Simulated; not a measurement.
Equation of state of calcium, omega (AlB2-type)

Level of theory: DFT, RPBE, plane waves (420 eV) with PAW, scalar-relativistic. (PAW data from PBE, frozen cores regenerated.)

The cell is scaled uniformly from the relaxed one, with fractional coordinates and shape fixed. Energies are extrapolated to zero smearing, pressures are those at the given smearing. Magnetic state: spin not included.

```
V (Å³/atom)  E − E₀ (meV/atom)  P (GPa)
     39.586               39.6     2.49
     41.386               16.9     1.52
     43.185                4.2     0.70
     44.985                0.0     0.00
     46.784                3.0    -0.58
     48.583               12.1    -1.07
     50.383               26.3    -1.48
```

(1) Fit a third-order Birch-Murnaghan equation.

Answers

(1) V₀ = 45.08 Å³/atom, B₀ = 15.8 GPa, B₀′ = 3.2.

Time and hardware: 7 timed runs behind this (RPBE equation of state; inputs of 3 atoms) took 1.1 to 2.1 s of wall time each (median 1.6 s), on 2 threads of Intel Xeon 6975P-C (Granite Rapids). The hosts were shared, so the times are rough. The program was a development build.
